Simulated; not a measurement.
PuBr3-type CmCl3, explained

Computed with an electronic-structure code (plane waves, PAW, 420 eV cutoff): PBE+U (U_eff = 4 eV on Cm 5f), scalar-relativistic, collinear spin, 6×6×4 k-mesh, Gaussian smearing of 0.05 eV. The datasets are the program's generated set soft_2.

This is a trial structure; measured cells of the compound in the Crystallography Open Database are in space group P63/m.

The relaxed structure (symmetry read at 0.01 Å). The structure is orthorhombic, space group Cmcm (No. 63). The conventional cell has a = 3.958 Å, b = 13.615 Å, c = 8.701 Å, α = 90.00°, β = 90.00°, γ = 90.00°. Around Cm (site symmetry m2m) lie 8 Cl at 2.74 to 2.97 Å. Cl (site symmetry m2m) is surrounded by 2 Cm at 2.74 Å. Cl (site symmetry m) is surrounded by 3 Cm at 2.88 to 2.97 Å and 1 Cl at 3.18 Å. (Neighbours are counted to 15 % beyond the shortest distance.)

**Question.** Should it be a metal or an insulator?

**Answer.** Formal charges Cm³⁺, Cl⁻ leave Cm³⁺ with an open 5f⁷ shell. A part-filled shell gives a gap only if something splits it: here on each such atom exchange fills one spin channel and leaves the other empty, so the half-filled shell acts almost as a closed one, and the gap is 3.80 eV.

**Question.** What kind of gap is it?

**Answer.** It is indirect by only 0.04 eV, as good as direct: 3.80 eV. Within 0.6 eV of the edges the projected states are 95 % Cl 3p at the top of the valence band and 87 % Cm 5f at the bottom of the conduction band. Crossing the gap moves an electron from the anion to the metal: a charge-transfer gap.

**Question.** What moment should the f shell carry?

**Answer.** Hund's first rule gives Cm³⁺ with 7 f electrons 7 unpaired spins, a spin moment of 7 μB; the run has 6.73 μB on Cm (atomic spheres) and 7.09 f electrons on orthogonalised orbitals. The moment is close to the ion's, so in this run the shell is localised and nearly fully polarised.

**Question.** How ionic is it?

**Answer.** Bader charges against formal ones: Cm +2.02 (+3), Cl −0.67 (−1). The cations give up 67 % of the formal charge; Bader charges stay under formal ones because the anions' density reaches into the cations' basins.

All results together:

* Volume: 29.30 Å³/atom
* Band gap: 3.80 eV
* Smallest direct gap: 3.84 eV (over both spins)
* Magnetic state: ferromagnetic
* Site spin moments: Cm 6.73 μB
* Spin moment of the cell: 14.00 μB
* Bader charges: Cm 2.02; Cl -0.65, -0.68 e
* f electrons (orthogonalised atomic orbitals): Cm 7.09

Spin–orbit coupling, which matters for such heavy elements, is left out. The run wasn't fully tested for a lower electronic state. Site moments are of spin, integrated over atomic spheres.

The run behind this (8 atoms in its input, 3 SCF iterations) took 2.6 min (wall time) on 4 threads (processor not recorded). The program was a development build.
